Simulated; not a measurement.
Method: DFT PBE, scalar-relativistic, plane waves, PAW. Cutoff 420 eV, Γ-centred meshes of about 0.25 Å⁻¹ or finer for metals and 0.3 Å⁻¹ for insulators (2π included), Gaussian smearing. No spin polarisation.

Temperature and zero-point effects are left out.

Compare these two cells of In3Te5, each relaxed at this level.

A.

```cif
data_structure
_symmetry_space_group_name_H-M 'I4/m'
_symmetry_Int_Tables_number 87
_cell_length_a 8.8230
_cell_length_b 8.8230
_cell_length_c 7.1761
_cell_angle_alpha 90.000
_cell_angle_beta 90.000
_cell_angle_gamma 90.000
_cell_volume 558.62
loop_
_atom_site_label
_atom_site_type_symbol
_atom_site_symmetry_multiplicity
_atom_site_Wyckoff_symbol
_atom_site_fract_x
_atom_site_fract_y
_atom_site_fract_z
_atom_site_occupancy
In1 In 4 d 0.00000 0.50000 0.75000 1
In2 In 2 b 0.00000 0.00000 0.50000 1
Te1 Te 8 h 0.82109 0.68258 0.00000 1
Te2 Te 2 a 0.00000 0.00000 0.00000 1
```

B.

```cif
data_structure
_symmetry_space_group_name_H-M 'Pm-3m'
_symmetry_Int_Tables_number 221
_cell_length_a 6.3249
_cell_length_b 6.3249
_cell_length_c 6.3249
_cell_angle_alpha 90.000
_cell_angle_beta 90.000
_cell_angle_gamma 90.000
_cell_volume 253.03
loop_
_atom_site_label
_atom_site_type_symbol
_atom_site_symmetry_multiplicity
_atom_site_Wyckoff_symbol
_atom_site_fract_x
_atom_site_fract_y
_atom_site_fract_z
_atom_site_occupancy
In1 In 3 d 0.50000 0.00000 0.00000 1
Te1 Te 3 c 0.00000 0.50000 0.50000 1
Te2 Te 1 a 0.00000 0.00000 0.00000 1
Te3 Te 1 b 0.50000 0.50000 0.50000 1
```

**Question.** Which would you expect to be lower, and how large is the difference?

**Answer.** They are level within the accuracy (2 meV/atom apart, with B the lower in these runs). A has space group I4/m (No. 87), 34.9 Å³/atom and no gap on its mesh; B has space group Pm-3m (No. 221), 31.6 Å³/atom and no gap. Counting Te atoms around In (those within 1.25 times the shortest such distance or 1.15 times the sum of covalent radii; a plus sign parts nearer from farther groups; a slash parts the counts of unlike sites), A has In 4/4+2 and B has In 6. In A, around In on a site of symmetry -4 lie 4 Te at 2.88 Å; In on a site of symmetry 4/m has 4 Te at 3.26 Å and 2 Te at 3.59 Å; around Te on a site of symmetry m lie 2 In at 2.88 Å, 1 Te at 3.21 Å and 1 In at 3.26 Å; 1 more site not described. In B, around In lie 6 Te at 3.16 Å; Te on a site of symmetry 4/mmm has 2 Te at 3.16 Å and 4 In at 3.16 Å; Te on a site of symmetry m-3m has 6 In at 3.16 Å; 1 more site not described. Both come from trial cells of a structure search.

For metals, differences of a few meV/atom aren't resolved. These runs have no spin–orbit coupling, which can matter for Te. In I4/m, Pm-3m an odd number of electrons in the primitive cell allows no gap without spin; a larger cell or a magnetic state could open one. Cells relaxed within their symmetry can be saddle points.

Wall times, where recorded: PBE cell relaxation (2 runs, 8 atoms), 1.7 to 4.4 min each on one thread; PBE phonon run, 7.1 min on 3 threads. They ran on Arm Neoverse V1. Launch command of the longest: `dft run input.yaml --threads 3 --pin off --max-ram 7680MiB --backend cpu --events-out ev --progress --plain --runs-dir out`. Each time covers all that its run computed. The hosts were shared, so the times are rough. The program was a development build.
